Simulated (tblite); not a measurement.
**GFN2-xTB (tblite) on CdSe: a test of settings**

Which settings matter? One reference run, then one change at a time; some changes are unwise on purpose.

Computed with tblite 0.8.0 (GFN2-xTB (tblite), atoms fixed, no spin polarisation, unless a step's input says otherwise).

## Step 1: The system as given

Symmetry: P3m1, No. 156, trigonal system. Conventional cell: a = 4.413 Å, b = 4.413 Å, c = 24.600 Å, α = 90.00°, β = 90.00°, γ = 120.00°. Cd (site symmetry 3m) is surrounded by 3 Se at 2.55 Å. Se (site symmetry 3m) is surrounded by 3 Cd at 2.55 Å.

As a file:

```cif
data_structure
_symmetry_space_group_name_H-M 'P 1'
_symmetry_Int_Tables_number 1
_cell_length_a 4.4131
_cell_length_b 4.4131
_cell_length_c 24.6000
_cell_angle_alpha 90.000
_cell_angle_beta 90.000
_cell_angle_gamma 120.000
_cell_volume 414.91
loop_
_atom_site_label
_atom_site_type_symbol
_atom_site_fract_x
_atom_site_fract_y
_atom_site_fract_z
_atom_site_occupancy
Cd1 Cd 0.33333 0.66667 0.33106 1
Se1 Se 0.66667 0.33333 0.33561 1
```

The cell holds a single layer (honeycomb monolayer) with vacuum along c; the form is built, and need not be the compound's stable one.

## Step 2: The reference run

run.py

```python
import json
from ase import Atoms
from ase.build import make_supercell
from ase.units import Bohr, GPa, Hartree
from tblite.interface import Calculator

atoms = Atoms(['Cd', 'Se'],
              cell=[[4.41310509, 0.0, 0.0], [-2.20655254, 3.82186112, 0.0], [0.0, 0.0, 24.6]],
              scaled_positions=[[0.333333333, 0.666666667, 0.331059452], [0.666666667, 0.333333333, 0.335607215]],
              pbc=True)
cluster = make_supercell(atoms, [[3, 0, 0], [0, 3, 0], [0, 0, 1]])
calc = Calculator('GFN2-xTB', cluster.numbers, cluster.positions / Bohr, lattice=cluster.cell[:] / Bohr, periodic=cluster.pbc)
calc.set('temperature', 0.02 / Hartree)
calc.set('max-iter', 150)
res = calc.singlepoint()
levels = res.get('orbital-energies') * Hartree
nv = round(res.get('orbital-occupations').sum() / 2)
cells = len(cluster) // len(atoms)
out = {'energy_per_cell': res.get('energy') * Hartree / cells, 'homo': levels[nv - 1], 'lumo': levels[nv],
       'stress': (-res.get('virial') * Hartree / cluster.get_volume() / GPa).tolist(), 'charges': res.get('charges')[:len(atoms)].tolist(), 'electrons': 2 * nv / cells}
json.dump(out, open('results.json', 'w'))
for key, value in out.items():
    print(key, value)
```

Launch:

```sh
python run.py
```

Log:

```text
------------------------------------------------------------
  cycle        total energy    energy error   density error
------------------------------------------------------------
      1     -32.24960505722  -3.2295839E+01   4.8364707E-01
      2     -34.45880172116  -2.2091967E+00   3.0433082E-01
      3     -34.59742856357  -1.3862684E-01   2.5075247E-01
      4     -34.42007026388   1.7735830E-01   1.4837687E-01
      5     -34.59343339481  -1.7336313E-01   5.0244128E-02
      6     -34.60179801855  -8.3646237E-03   1.1412514E-02
      7     -34.60222147481  -4.2345626E-04   2.8440772E-03
      8     -34.60225687615  -3.5401346E-05   3.7808762E-04
      9     -34.60225690997  -3.3814857E-08   3.7734536E-04
     10     -34.60225757393  -6.6396366E-07   7.6219113E-05
     11     -34.60225758679  -1.2851729E-08   2.3222542E-05
     12     -34.60225758757  -7.8301809E-10   8.5530626E-06
------------------------------------------------------------

 total:                                   0.182 sec
energy_per_cell -104.619487614434
homo -10.90052526785854
lumo -8.662714013961113
stress [[0.44975223552252785, -1.6394069735131683e-07, -3.5510442745161588e-09], [-1.6394069734559732e-07, 0.4497520460020984, 2.065171317592119e-09], [-3.5510442775788905e-09, 2.06517131932385e-09, 0.0032211527111017484]]
charges [0.39143307105139946, -0.39143313008779124]
electrons 8.0
```

It took 0.8 s on 1 thread of Arm Neoverse V1, shared host; peak memory 0.091 GiB.

Gap 2.24 eV. The 18 atoms of the cluster fold only a few k-points onto the zone centre, so gap and energy may not be converged in the cluster's size.

## Step 3: Change: method = IPEA1-xTB

Changes to run.py since step 2:

```diff
@@ -11,3 +11,3 @@
 cluster = make_supercell(atoms, [[3, 0, 0], [0, 3, 0], [0, 0, 1]])
-calc = Calculator('GFN2-xTB', cluster.numbers, cluster.positions / Bohr, lattice=cluster.cell[:] / Bohr, periodic=cluster.pbc)
+calc = Calculator('IPEA1-xTB', cluster.numbers, cluster.positions / Bohr, lattice=cluster.cell[:] / Bohr, periodic=cluster.pbc)
 calc.set('temperature', 0.02 / Hartree)
```

Launch:

```sh
python run.py
```

Log:

```text
------------------------------------------------------------
  cycle        total energy    energy error   density error
------------------------------------------------------------
      1     -38.37688531901  -3.8445436E+01   8.3671918E-01
      2     -38.93072468653  -5.5383937E-01   3.7941051E-01
      3     -38.93451004017  -3.7853536E-03   1.7018719E-01
      4     -38.93541415709  -9.0411692E-04   4.4841294E-03
      5     -38.93542023984  -6.0827484E-06   9.4700610E-04
      6     -38.93542222454  -1.9847003E-06   7.9641212E-05
      7     -38.93542224092  -1.6389322E-08   1.5082565E-06
------------------------------------------------------------

 total:                                   0.074 sec
energy_per_cell -117.72075606883739
homo -12.314248044151544
lumo -10.952777735161769
stress [[-0.7465758651103227, 4.575894590521969e-09, -1.2582158182943581e-09], [4.5758945823768875e-09, -0.7465758582794846, 7.641400573099157e-10], [-1.2582158192019893e-09, 7.641400517049642e-10, -0.0024242555289534983]]
charges [0.2772047069641963, -0.27720470696419824]
electrons 8.0
```

It took 0.69 s on 1 thread of Arm Neoverse V1, shared host; peak memory 0.095 GiB.

Totals of another method or basis aren't compared here.

## Step 4: Change: mixer-damping = 0.7

Changes to run.py since step 3:

```diff
@@ -11,5 +11,6 @@
 cluster = make_supercell(atoms, [[3, 0, 0], [0, 3, 0], [0, 0, 1]])
-calc = Calculator('IPEA1-xTB', cluster.numbers, cluster.positions / Bohr, lattice=cluster.cell[:] / Bohr, periodic=cluster.pbc)
+calc = Calculator('GFN2-xTB', cluster.numbers, cluster.positions / Bohr, lattice=cluster.cell[:] / Bohr, periodic=cluster.pbc)
 calc.set('temperature', 0.02 / Hartree)
 calc.set('max-iter', 150)
+calc.set('mixer-damping', 0.7)
 res = calc.singlepoint()
```

Launch:

```sh
python run.py
```

Log:

```text
------------------------------------------------------------
  cycle        total energy    energy error   density error
------------------------------------------------------------
      1     -32.24960505722  -3.2295839E+01   4.8364707E-01
      2     -32.54670145607  -2.9709640E-01   8.9077237E-01
      3     -34.37958851554  -1.8328871E+00   3.1345952E-01
      4     -34.60181391110  -2.2222540E-01   2.8764062E-02
      5     -34.60142549178   3.8841932E-04   2.5448617E-02
      6     -34.60224072921  -8.1523742E-04   9.4154381E-03
      7     -34.60225514109  -1.4411884E-05   1.5818863E-03
      8     -34.60225701145  -1.8703654E-06   1.1862719E-03
      9     -34.60225693831   7.3141251E-08   1.1661734E-03
     10     -34.60225756634  -6.2802254E-07   1.8149998E-04
     11     -34.60225758665  -2.0316861E-08   4.0448833E-05
     12     -34.60225758763  -9.7616493E-10   1.2250583E-05
------------------------------------------------------------

 total:                                   0.182 sec
energy_per_cell -104.61948761461872
homo -10.90052271220942
lumo -8.662664477394936
stress [[0.4497336549061867, -2.522496621726625e-07, -2.2513690870737643e-09], [-2.52249662169992e-07, 0.44973336293677596, 1.3112787353520153e-09], [-2.2513690888968642e-09, 1.3112787356180225e-09, 0.003220926430766599]]
charges [0.39144423469239564, -0.39144422061859263]
electrons 8.0
```

It took 0.79 s on 1 thread of Arm Neoverse V1, shared host; peak memory 0.091 GiB.

Against the reference run the gap moves by 0.00 eV and the energy by 0.0 meV/atom.

## Step 5: Change: temperature = 0.001

Changes to run.py since step 4:

```diff
@@ -12,5 +12,4 @@
 calc = Calculator('GFN2-xTB', cluster.numbers, cluster.positions / Bohr, lattice=cluster.cell[:] / Bohr, periodic=cluster.pbc)
-calc.set('temperature', 0.02 / Hartree)
+calc.set('temperature', 0.001 / Hartree)
 calc.set('max-iter', 150)
-calc.set('mixer-damping', 0.7)
 res = calc.singlepoint()
```

Launch:

```sh
python run.py
```

Log:

```text
------------------------------------------------------------
  cycle        total energy    energy error   density error
------------------------------------------------------------
      1     -32.24960505722  -3.2295839E+01   4.8364707E-01
      2     -34.45880172116  -2.2091967E+00   3.0433082E-01
      3     -34.59742856357  -1.3862684E-01   2.5075247E-01
      4     -34.42007026388   1.7735830E-01   1.4837687E-01
      5     -34.59343339481  -1.7336313E-01   5.0244128E-02
      6     -34.60179801855  -8.3646237E-03   1.1412514E-02
      7     -34.60222147481  -4.2345626E-04   2.8440772E-03
      8     -34.60225687615  -3.5401346E-05   3.7808762E-04
      9     -34.60225690997  -3.3814857E-08   3.7734536E-04
     10     -34.60225757393  -6.6396366E-07   7.6219113E-05
     11     -34.60225758679  -1.2851729E-08   2.3222542E-05
     12     -34.60225758757  -7.8301809E-10   8.5530626E-06
------------------------------------------------------------

 total:                                   0.183 sec
energy_per_cell -104.619487614434
homo -10.90052526785854
lumo -8.662714013961113
stress [[0.44975223552252785, -1.6394069735131683e-07, -3.5510442745161588e-09], [-1.6394069734559732e-07, 0.4497520460020984, 2.065171317592119e-09], [-3.5510442775788905e-09, 2.06517131932385e-09, 0.0032211527111017484]]
charges [0.39143307105139946, -0.39143313008779124]
electrons 8.0
```

Wall time 0.8 s (1 thread of Arm Neoverse V1, shared host); peak memory 0.091 GiB.

Against the reference run the gap moves by 0.00 eV and the energy by 0.0 meV/atom.

## Step 6: Change: mixer-damping = 1.0

Changes to run.py since step 5:

```diff
@@ -12,4 +12,5 @@
 calc = Calculator('GFN2-xTB', cluster.numbers, cluster.positions / Bohr, lattice=cluster.cell[:] / Bohr, periodic=cluster.pbc)
-calc.set('temperature', 0.001 / Hartree)
+calc.set('temperature', 0.02 / Hartree)
 calc.set('max-iter', 150)
+calc.set('mixer-damping', 1.0)
 res = calc.singlepoint()
```

Launch:

```sh
python run.py
```

Log:

```text
------------------------------------------------------------
  cycle        total energy    energy error   density error
------------------------------------------------------------
      1     -32.24960505722  -3.2295839E+01   4.8364707E-01
      2     -28.87016026120   3.3794448E+00   1.7284971E+00
      3     -31.04629403207  -2.1761338E+00   1.0507585E+00
      4     -34.07434409111  -3.0280501E+00   3.0159853E-01
      5     -34.58442033159  -5.1007624E-01   1.2201203E-01
      6     -34.59819349502  -1.3773163E-02   4.9645823E-02
      7     -34.60203541568  -3.8419207E-03   4.0839664E-02
      8     -34.60156055580   4.7485988E-04   1.2268259E-02
      9     -34.60207544474  -5.1488895E-04   7.5921603E-03
     10     -34.60223295794  -1.5751320E-04   4.4654683E-03
     11     -34.60225744470  -2.4486754E-05   7.1477907E-04
     12     -34.60225755551  -1.1081314E-07   2.9560062E-04
     13     -34.60225758661  -3.1103745E-08   1.4508576E-04
     14     -34.60225758767  -1.0522996E-09   7.5062909E-06
------------------------------------------------------------

 total:                                   0.186 sec
energy_per_cell -104.61948761473236
homo -10.900529836055423
lumo -8.662680595790865
stress [[0.44973697507280364, -5.522697577234446e-07, 2.1713507692122667e-09], [-5.522697577155822e-07, 0.4497363359033854, -1.2478292826837684e-09], [2.1713507681340582e-09, -1.2478292817830206e-09, 0.0032209765760297126]]
charges [0.3914427161164006, -0.39144254272276036]
electrons 8.0
```

It took 0.81 s on 1 thread of Arm Neoverse V1, shared host; peak memory 0.091 GiB.

Against the reference run the gap moves by 0.00 eV and the energy by 0.0 meV/atom.

## Step 7: Change: cluster = 1x1x1

Changes to run.py since step 6:

```diff
@@ -10,3 +10,3 @@
               pbc=True)
-cluster = make_supercell(atoms, [[3, 0, 0], [0, 3, 0], [0, 0, 1]])
+cluster = make_supercell(atoms, [[1, 0, 0], [0, 1, 0], [0, 0, 1]])
 calc = Calculator('GFN2-xTB', cluster.numbers, cluster.positions / Bohr, lattice=cluster.cell[:] / Bohr, periodic=cluster.pbc)
@@ -14,3 +14,2 @@
 calc.set('max-iter', 150)
-calc.set('mixer-damping', 1.0)
 res = calc.singlepoint()
```

Launch:

```sh
python run.py
```

Log:

```text
------------------------------------------------------------
  cycle        total energy    energy error   density error
------------------------------------------------------------
      1     -3.062560456737  -3.0676976E+00   6.6607499E-01
      2     -3.465246719617  -4.0268626E-01   3.3332189E-01
      3     -3.235478633575   2.2976809E-01   1.1416559E+00
      4     -3.563456328127  -3.2797769E-01   4.5120404E-01
      5     -3.527444018060   3.6012310E-02   2.9748775E-01
      6     -3.476274547318   5.1169471E-02   2.9100057E-01
      7     -3.567537048210  -9.1262501E-02   3.2133862E-01
      8     -3.573434268913  -5.8972207E-03   2.5663055E-01
      9     -3.569091463831   4.3428051E-03   2.2961717E-01
     10     -3.572157061711  -3.0655979E-03   2.1374272E-01
     11     -3.573998303521  -1.8412418E-03   2.0147903E-01
     12     -3.573995049125   3.2543957E-06   2.0159635E-01
     13     -3.574137736758  -1.4268763E-04   1.9926941E-01
     14     -3.575293275117  -1.1555384E-03   1.2477771E-01
     15     -3.575058087479   2.3518764E-04   6.7765678E-02
     16     -3.575017463844   4.0623635E-05   3.1898886E-02
     17     -3.575169281730  -1.5181789E-04   1.5153107E-02
     18     -3.575294200053  -1.2491832E-04   8.8895910E-03
     19     -3.575361582328  -6.7382275E-05   4.9368270E-03
     20     -3.575385045088  -2.3462761E-05   2.1581645E-03
     21     -3.575388382072  -3.3369834E-06   1.5626552E-03
     22     -3.575388925686  -5.4361456E-07   1.0215013E-03
     23     -3.575388970125  -4.4439167E-08   3.2518538E-04
     24     -3.575388970691  -5.6584382E-10   3.5432251E-04
     25     -3.575388972786  -2.0945055E-09   1.7580041E-05
------------------------------------------------------------

 total:                                   0.032 sec
energy_per_cell -97.2912895257389
homo -11.930557083382439
lumo -10.985138850022258
stress [[2.588240736302969, -3.0793740206077215e-06, -3.320555016676995e-08], [-3.0793740206457867e-06, 2.588237466509645, 2.3109488799639974e-08], [-3.320555016625719e-08, 2.3109488800026274e-08, 0.24621489857566092]]
charges [0.7458118437718076, -0.7458118437677369]
electrons 8.0
```

It took 0.65 s on 1 thread of Arm Neoverse V1, shared host; peak memory 0.091 GiB.

Against the reference run the gap moves by -1.29 eV and the energy by +3664.1 meV/atom. One cell at the zone centre alone can't describe the crystal.

## Step 8: Change: cluster = 4x4x1

Changes to run.py since step 7:

```diff
@@ -10,3 +10,3 @@
               pbc=True)
-cluster = make_supercell(atoms, [[1, 0, 0], [0, 1, 0], [0, 0, 1]])
+cluster = make_supercell(atoms, [[4, 0, 0], [0, 4, 0], [0, 0, 1]])
 calc = Calculator('GFN2-xTB', cluster.numbers, cluster.positions / Bohr, lattice=cluster.cell[:] / Bohr, periodic=cluster.pbc)
```

Launch:

```sh
python run.py
```

Log:

```text
------------------------------------------------------------
  cycle        total energy    energy error   density error
------------------------------------------------------------
      1     -57.31764405708  -5.7399838E+01   4.8959041E-01
      2     -61.32168663684  -4.0040426E+00   2.9189825E-01
      3     -61.54763964762  -2.2595301E-01   2.4450005E-01
      4     -61.28222779994   2.6541185E-01   1.2534027E-01
      5     -61.53703870206  -2.5481090E-01   6.2167767E-02
      6     -61.55754394260  -2.0505241E-02   5.0474181E-03
      7     -61.55747517513   6.8767463E-05   5.2695231E-03
      8     -61.55766082302  -1.8564788E-04   1.5972642E-04
      9     -61.55765940167   1.4213537E-06   4.5897198E-04
     10     -61.55766081182  -1.4101551E-06   1.1740199E-04
     11     -61.55766085405  -4.2227242E-08   3.5407917E-05
     12     -61.55766085691  -2.8667699E-09   2.2829814E-05
     13     -61.55766085915  -2.2328663E-09   2.2927896E-06
------------------------------------------------------------

 total:                                   0.426 sec
energy_per_cell -104.69182952470894
homo -11.014793991688677
lumo -8.54083266883954
stress [[0.4635979564580311, -1.562227522743447e-08, -2.1324184290297463e-09], [-1.562227522285702e-08, 0.46359793854850795, 1.2498323758459154e-09], [-2.1324184279566064e-09, 1.2498323757798828e-09, 0.001482299804334317]]
charges [0.3810228851571211, -0.3810230953177035]
electrons 8.0
```

Wall time 1 s (1 thread of Arm Neoverse V1, shared host); peak memory 0.095 GiB.

Against the reference run the gap moves by +0.24 eV and the energy by -36.2 meV/atom. Another cluster folds other k-points onto the zone centre, and changes which images the real-space sums reach.

## Step 9: What moved

| change | ends | gap (eV) | energy (meV/atom) | pressure (GPa) | time |
| --- | --- | --- | --- | --- | --- |
| none | converged | 2.24 | 0 | – | 0.8 s |
| method = IPEA1-xTB | converged | -0.88 | – | – | 0.69 s |
| mixer-damping = 0.7 | converged | 0.00 | 0.0 | – | 0.79 s |
| temperature = 0.001 | converged | 0.00 | 0.0 | – | 0.8 s |
| mixer-damping = 1.0 | converged | 0.00 | 0.0 | – | 0.81 s |
| cluster = 1x1x1 | converged | -1.29 | +3664.1 | – | 0.65 s |
| cluster = 4x4x1 | converged | +0.24 | -36.2 | – | 1 s |

The first row holds values, the others changes from it. Keys are the program's: temperature in eV (tblite) or K (CP2K), cutoffs in Ry, CUTOFP in Å. Among the numerical settings, cluster = 1x1x1 moves the energy most (+3664.1 meV/atom). The changed runs test settings; they are no properties of the crystal.
